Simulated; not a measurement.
Input file:

```yaml
crystal:
  lattice:
    - [4.6322516112, 0.0, 0.0]
    - [0.0, 6.5509930529, 0.0]
    - [0.0, 0.0, 25.9483774168]
  atoms:
    - { symbol: La, position: [0.5, 0.0, 0.3275734688] }
    - { symbol: Sb, position: [0.5, 0.5, 0.3275734688] }
    - { symbol: La, position: [0.0, 0.5, 0.4168324528] }
    - { symbol: Sb, position: [0.0, 0.0, 0.4168324528] }
    - { symbol: La, position: [0.5, 0.0, 0.5107149701] }
    - { symbol: Sb, position: [0.5, 0.5, 0.5088123959] }
    - { symbol: La, position: [0.0, 0.5, 0.5901751737] }
    - { symbol: Sb, position: [0.0, 0.0, 0.5972238674] }
    - { symbol: O, position: [0.0, 0.25, 0.6536300288] }
basis:
  ecutwfc: 420
kpoints:
  mp_grid: { grid: [6, 5, 1] }
hamiltonian:
  xc: pbe
scf:
  occupations: { method: gaussian, width: 0.1 }
output:
  forces: true
  eigenvalues: true
  write_density: true
  write_potential: true
  elf: true
  volumetric_format: npy
efield:
  axis: 3
  dipole_correction: true
  ramp_width: 0.04
```

Command:
```bash
dft run input.yaml --threads 4 --pin off --max-ram 10240MiB --backend cpu --events-out ev --progress --plain --runs-dir out
```

These are results of DFT PBE, scalar-relativistic, plane waves, PAW, not measurements.

From the run's log, abridged (final results; tables in files aren't shown):

```
SCF 1 converged in 9 iterations: F = -51511.992197 eV  dr2 = 9.08e-8
WARN: The output density's exchange-correlation potential varies sharply where the density is thin. Do not read a vacuum level from v_tot or v_xc, or from such a field of the output density. On a cell that repeats whose density bears no net charge and no dipole along the vacuum's axis use v_es (v_loc + v_h of the components); under efield.dipole_correction with no amplitude use v_es + v_field, which holds any external_charges[].barrier, or the levels of the report's work_function block, which leave it out; under a non-zero efield.amplitude the vacuum is tilted and has no level; on a cell that repeats and bears such a dipole with no correction it is tilted too, and efield.dipole_correction wi ...
SCF converged after 9 iterations
Free energy (F): -51511.992197 eV
Harris-Foulkes:  -51511.992197 eV  (|F-HF|=3.02e-8)
Internal energy: -51511.983822 eV  (E = F + TS)
E sigma→0 (E₀):  -51511.988010 eV
Entropy (-TS):   -0.008375 eV (-0.931 meV/atom)
Fermi energy:    0.794814 eV
Dipole field:    D = -0.087903 V/Å  (p = -0.382519 e·Å, saw-weighted, corrected)
Work function:   Φ+ = 5.3971 eV   Φ− = 3.1161 eV
Levels:          The Fermi level and band energies are counted from a zero that moves with the ramp; work functions are not
--- Per-component energies (eV) ---
  E_band       = -1845.114095
  E_kinetic    = 1760.155972
  E_local      = -70573.156984  (includes V_loc(G=0)·N_el)
  E_nonlocal   = 1885.258467
  E_hartree    = 34214.288174
  E_xc         = -1179.206930
  E_vxc        = -1061.757331  (∫ρ·V_xc dr)
  E_paw        = -40131.892292  (= ΣΔE_a)
  E_vpaw       = -2279.681488  (= ΣTr[D̂ρ^β])
  E_aug_tail   = 0.002310  (compensation charges beyond the density's cutoff)
  E_efield     = 0.016812  (sawtooth field / dipole correction)
  E_vefield    = -4.504375  (∫n·V_field dr)
  E_ewald      = 22512.550649
  E_smearing   = -0.008375  (= −TS)
--- Forces (eV/Å), atoms counted from 1 ---
  atom   1  La     0.00000000    -0.00126586     0.98399181
  atom   2  Sb     0.00000000    -0.00947838    -0.04449542
  atom   3  La     0.00000000     0.01213341    -0.41471815
  atom   4  Sb     0.00000000    -0.02859236    -0.39066167
  atom   5  La     0.00000000     0.30371551    -0.43768810
  atom   6  Sb     0.00000000     0.04413560    -0.42153513
  atom   7  La     0.00000000    -1.34886753     2.28326293
  atom   8  Sb     0.00000000     1.06351873     1.25603881
  atom   9  O      0.00000000    -0.03533003    -2.81423714
--- Band table (eV; the first three rows of 12) ---
  k-point 0: bands = ["-32.8245", "-32.0781", "-31.9975", "-31.9089", "-27.6001", "-27.5528", "-27.5330", "-27.4030", "-27.4015", "-27.2694", "-27.2552", "-27.2434", "-27.2367", "-27.2271", "-27.1950", "-27.1796", "-27.1647", "-27.1560", "-27.1543", "-26.7508", "-26.7382", "-26.7344", "-26.7210", "-26.7195", "-17.1466", "-16.6189", "-16.5002", "-16.3494", "-15.8644", "-15.8100", "-15.7626", "-15.7562", "-15.7196", "-15.6673", "-15.6476", "-15.6197", "-14.5165", "-8.1151", "-7.7272", "-7.5575", "-7.1624", "-2.6858", "-1.6538", "-1.5754", "-1.4134", "-1.3050", "-0.9332", "-0.6081", "-0.5212", "-0.5144", "-0.1852", "0.0315", "0.3969", "0.5375", "0.8356", "0.9898", "1.4532", "1.5379", "1.8047",  ...
  k-point 1: bands = ["-32.8243", "-32.0776", "-31.9973", "-31.9085", "-27.6003", "-27.5535", "-27.5330", "-27.4030", "-27.4017", "-27.2694", "-27.2560", "-27.2436", "-27.2367", "-27.2271", "-27.1950", "-27.1806", "-27.1647", "-27.1560", "-27.1544", "-26.7508", "-26.7382", "-26.7354", "-26.7210", "-26.7195", "-17.1501", "-16.6200", "-16.4998", "-16.3517", "-15.8819", "-15.8255", "-15.7583", "-15.7371", "-15.7116", "-15.6650", "-15.6513", "-15.6197", "-14.5077", "-8.0037", "-7.6735", "-7.4867", "-7.0787", "-2.7297", "-1.8430", "-1.6569", "-1.5980", "-1.4431", "-1.1007", "-0.6962", "-0.6697", "-0.5525", "-0.3653", "-0.2143", "0.0042", "0.5048", "0.7092", "0.9147", "1.4684", "1.5358", "1.7766", ...
  k-point 2: bands = ["-32.8239", "-32.0769", "-31.9968", "-31.9080", "-27.6006", "-27.5548", "-27.5330", "-27.4030", "-27.4020", "-27.2694", "-27.2573", "-27.2440", "-27.2367", "-27.2271", "-27.1950", "-27.1823", "-27.1647", "-27.1561", "-27.1544", "-26.7508", "-26.7382", "-26.7371", "-26.7210", "-26.7195", "-17.1558", "-16.6220", "-16.4991", "-16.3554", "-15.9066", "-15.8392", "-15.7505", "-15.7284", "-15.6916", "-15.6603", "-15.6581", "-15.6197", "-14.4939", "-7.7778", "-7.6168", "-7.3593", "-6.9327", "-2.8443", "-2.1933", "-2.0100", "-1.7671", "-1.4890", "-1.4280", "-1.0920", "-0.8212", "-0.7600", "-0.6147", "-0.4001", "-0.1699", "0.4305", "0.5961", "0.8980", "1.4792", "1.5548", "1.7227" ...
```

The run converged.

The run took 37 s on 4 threads of Arm Neoverse V1, with other jobs on the host, peak memory 1.6 GiB.

Spin-orbit coupling is left out, which matters for the bands of heavy elements. The rocksalt structure is a prototype's; whether LaSb takes it wasn't checked.
